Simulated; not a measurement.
Two free-standing sheets computed with an electronic-structure code: MgS (honeycomb monolayer, relaxed with r2SCAN, a = 4.077 Å); PdTe₂ (1T monolayer, relaxed with r2SCAN, a = 3.988 Å). Levels count from the vacuum; they are Kohn-Sham or hybrid levels of free sheets, without interface dipoles, strain from stacking or quasiparticle shifts. All cells are spin-unpolarised, without nuclear motion, and some may be hypothetical.

```tsv
level	MgS valence top (eV)	MgS conduction bottom (eV)	PdTe2 valence top (eV)	PdTe2 conduction bottom (eV)
r2SCAN	-6.09	-1.98	-4.77	-4.44
HSE06	-6.53	-2.05	-4.85	-4.36
PBE0	-6.92	-1.72	-5.14	-4.13
```

**Question.** Work out the band offsets of the pair with HSE06.

**Answer.** Valence offset: -4.85 − (-6.53) = 1.68 eV, with PdTe₂ on top. Conduction offset: |-2.05 − (-4.36)| = 2.31 eV, with PdTe₂ lower.

**Question.** Which type of alignment is that, and where do carriers collect?

**Answer.** Type I: both edges of PdTe₂ lie inside the gap of MgS, so electrons and holes collect in PdTe₂. All levels in the table give this type.

**Question.** What is the lattice mismatch?

**Answer.** (3.988 − 4.077)/4.077 = -2.2 %, so a stack forms a moiré pattern or strains both layers.

**Question.** Do the edges of MgS straddle the water redox levels at pH 0, −4.44 and −5.67 eV?

**Answer.** The conduction bottom, -2.05 eV, lies 2.39 eV above H⁺/H₂, and the valence top, -6.53 eV, 0.86 eV below O₂/H₂O: yes, before overpotentials and solvation.

Spin-orbit coupling is left out, which matters wherever the heavy atoms make up the band edges.

Where an edge lies off the special points, it is a point of the mesh or the k point where a search put PBE's edge or least direct gap, reused for the other functionals, whose own edges may lie a little apart.

The meshes of the hybrids are coarse, so their gaps aren't converged to the digits shown.

Cost: 12 timed runs behind this (inputs of 2 to 3 atoms) took 5 to 77 s of wall time each (median 27 s), on 2 threads of AMD EPYC 7R13 (Zen 3), plus one NVIDIA H100 GPU for 8 of the runs. Of these: PBE band structure (2 runs), 5 to 9.5 s each on 2 threads; r2SCAN relaxation (2 runs), 20 to 49 s each on one NVIDIA H100 GPU, with 2 threads; PBE relaxation (2 runs), 21 to 51 s each on one NVIDIA H100 GPU, with 2 threads; PBE0 single point (2 runs), 33 to 77 s each on one NVIDIA H100 GPU, with 2 threads. This isn't a like-for-like benchmark. The hosts were shared with other jobs. The program was a development build.
